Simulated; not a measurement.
Relaxed sheet of LaAs:

```
La As
1.0
     4.93798    0.00000    0.00000
    -2.46899    4.27642    0.00000
     0.00000    0.00000   28.00000
La As
1 1
Direct
  0.33333 0.66667 0.50003
  0.66667 0.33333 0.49997
```

Computed with DFT PBE+D3(BJ), scalar-relativistic, plane waves, PAW. Cutoff 420 eV; k points 6×6×1 on the computed 2-atom cell (Γ-centred); Gaussian smearing, width 0.02 eV; no spin polarisation. The sheet is isolated along c (Coulomb cut-off).

Atoms relax at each strain; gaps are the least on the k mesh and, where one was run, the band path; stress is positive in compression. Unstrained, the thickness is 0.002 Å; its gap was read on the k mesh alone and doesn't compare with the rows, so it is left out.

Problem. How does it respond to biaxial strain?

Solution. 
```
strain (%)  ΔE (meV/cell)  σxx (N/m)  σyy (N/m)      gap  thickness (Å)
        -4           74.3       1.27       1.27  0.98 eV          0.570
        -2           22.7       0.74       0.74  1.12 eV          0.362
        +2           33.4      -1.20      -1.20  1.29 eV          0.002
        +4          125.3      -2.15      -2.15  1.34 eV          0.002
        +7          351.3      -3.20      -3.20  1.37 eV          0.002
```

Spin-orbit coupling is left out, which matters for the bands of heavy elements. Empty f levels come out too low without a Hubbard U and can form the conduction band's edge or flat bands above it. The sheet is a generated trial structure of the honeycomb type, which may not exist.

Wall time of the runs with 2 atoms in the input, where recorded: PBE+D3(BJ) relaxation (5 runs), 13 to 47 s each; PBE+D3(BJ) cell relaxation, 34 s. They ran on 2 threads of Arm Neoverse V1. Launch command: `dft run input.yaml --threads 2 --pin off --max-ram 5632MiB --backend cpu --events-out ev --progress --plain --runs-dir out`. This isn't a like-for-like benchmark. The hosts were shared with other jobs. The program was a development build.
